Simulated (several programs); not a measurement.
# SrFBr (Janus 2H monolayer) from semi-empirical methods to plane-wave DFT

SrFBr as a Janus 2H monolayer, relaxed with r2SCAN in the unnamed code, was computed with several methods. The sheet's in-plane cell has a = 3.962 Å, b = 3.962 Å (γ = 120.0°), and its outermost atoms lie 3.03 Å apart along the normal. Sr has 3 F at 2.52 Å and 3 Br at 3.02 Å; F has 3 Sr at 2.52 Å and 1 Br at 3.03 Å; Br has 3 Sr at 3.02 Å and 1 F at 3.03 Å. No spin polarisation and no zero-point or thermal motion; the cell was built from a prototype and may be hypothetical.

```
Sr F Br
1.0
     3.96227    0.00000    0.00000
    -1.98113    3.43143    0.00000
     0.00000    0.00000   30.72112
Sr F Br
1 1 1
Cartesian
  0.0000 2.2876 9.3047
  1.9811 1.1438 10.3645
  1.9811 1.1438 7.3308
```
Periodic in the plane only; c spans the vacuum.

Gaps and times are for a single point on this cell. Times are rough, from shared hosts (Arm Neoverse V2), and each method has its own mesh and cell size. PM6 (MOPAC), PM7 (MOPAC), GFN1-xTB (tblite), GFN2-xTB (tblite) treat a cluster of cells at its zone centre, which samples few k points: where these miss a band edge, the gap comes out too large for that reason alone. Gaps from k meshes are read at a limited set of points (mesh, symmetry points, PBE's band edges), so each method's own least gap may be somewhat smaller. xTB and the PM methods were fitted mostly to molecules, and can miss a solid's gap by electronvolts. Minimal bases can be far off for gaps. Times of the plane-wave rungs are withheld (a dash), since they come from other jobs, hosts and meshes; the meshes of hybrids and Hartree-Fock don't converge their gaps to the digits shown. GLLB-SC's gap includes the derivative discontinuity. d marks a direct gap, i an indirect one (no mark: not told apart).

| method | kind | gap (eV) | atoms computed | processor time |
| --- | --- | --- | --- | --- |
| PM6 (MOPAC) | semi-empirical | 9.32 | cluster | – |
| PM7 (MOPAC) | semi-empirical | 7.85 | cluster | – |
| GFN1-xTB (tblite) | tight binding | 3.26 | cluster | – |
| GFN2-xTB (tblite) | tight binding | 2.81 | cluster | – |
| light PBE (260 eV, its own mesh) | light plane-wave | 3.55 d | 3 | 3.6 s |
| PBE/single zeta (GPAW) | small basis | 3.78 d | 3 | – |
| PBE | semilocal | 3.57 d | 3 | – |
| LDA | semilocal | 3.37 d | 3 | – |
| r2SCAN | semilocal | 4.07 d | 3 | – |
| GLLB-SC (GPAW) | model potential | 7.60 | 3 | – |
| PBE+SOC | semilocal | 3.41 d | 3 | – |
| r2SCANh | hybrid | 4.68 d | 3 | – |
| HSE06 | hybrid | 4.60 d | 3 | – |
| PBE0 | hybrid | 5.31 d | 3 | – |
| Hartree-Fock | exact exchange | 8.87 d | 3 | – |
| HSE06+SOC | hybrid | 4.43 d | 3 | – |

Against HSE06 (4.60 eV) the nearest gap at the points sampled is that of r2SCANh (+0.08 eV) and the farthest that of PM6 (MOPAC) (+4.72 eV). HSE06 is only a yardstick of convenience: for gaps this wide it usually falls short of measured ones, so a larger value can be the better one.

Only the rows marked +SOC include spin-orbit coupling.
